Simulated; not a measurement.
This trial cell of NbTe2Mo3 was written down by chemical analogy (P4mm, No. 99). Its size is a guess.

```yaml
crystal:
  lattice:
    - [3.35000, 0.00000, 0.00000]
    - [0.00000, 3.35000, 0.00000]
    - [0.00000, 0.00000, 11.80000]
  atoms:
    - { symbol: Nb, position: [0.00000, 0.00000, 0.43500] }
    - { symbol: Te, position: [0.50000, 0.50000, 0.83500] }
    - { symbol: Te, position: [0.00000, 0.00000, 0.16500] }
    - { symbol: Mo, position: [0.50000, 0.50000, 0.56500] }
    - { symbol: Mo, position: [0.50000, 0.50000, 0.30300] }
    - { symbol: Mo, position: [0.00000, 0.00000, 0.69700] }
```

These are results of DFT PBE, scalar-relativistic, plane waves, PAW, not measurements. Cutoff 420 eV, Gaussian smearing, Γ-centred meshes. Cell and atoms relax first on a coarse mesh, the cell is then made exact in the group found at 0.06 to 0.08 Å, and last on a converged mesh; the steps can't lower the symmetry of their start. No spin polarisation.

A guess keeps its type if space group and coordination stay and the shape of the cell changes little (axis ratios within about 15 %, angles within 6°); the volume may change.

Task: Does it keep its structure type, or change into something else?

Result: It keeps its type. The symmetry stays P4mm (No. 99). The volume per atom shrinks by 5.2 %, from 22.1 to 20.9 Å³. The shortest distance goes from 2.82 Å (Nb–Mo) to 2.75 Å (Mo–Mo). The ratio c/a of the conventional cell changes by a factor of 0.98. Counting neighbours within 15 % of an atom's shortest distance, the start has Mo 9/10, Nb 10, Te 5 and the end Mo 9/10, Nb 10, Te 5.

The last run used a 10×10×4 mesh (in the run's order of axes) for its 6-atom cell and Gaussian smearing of 0.10 eV. Weakly bound directions are ill-defined at this level, which has no dispersion term. Spin–orbit coupling, which can matter for Te, is left out. A later test with randomly moved atoms came back to the same energy, though modes that don't fit the test's cell weren't probed.

In counts of neighbours, a slash parts the counts of unlike sites.

Wall times with 6 atoms in the input, where recorded: PBE single point, 24 s; PBE cell relaxation (2 runs), 21 s to 2 min each. They ran on one thread of Intel Xeon 6975P-C (Granite Rapids). Launch command: `dft run input.yaml --threads 1 --pin off --max-ram 2560MiB --backend cpu --events-out ev --progress --plain --runs-dir out`. The times give a sense of scale, and aren't a controlled comparison. The hosts were shared with other jobs. The program was a development build.
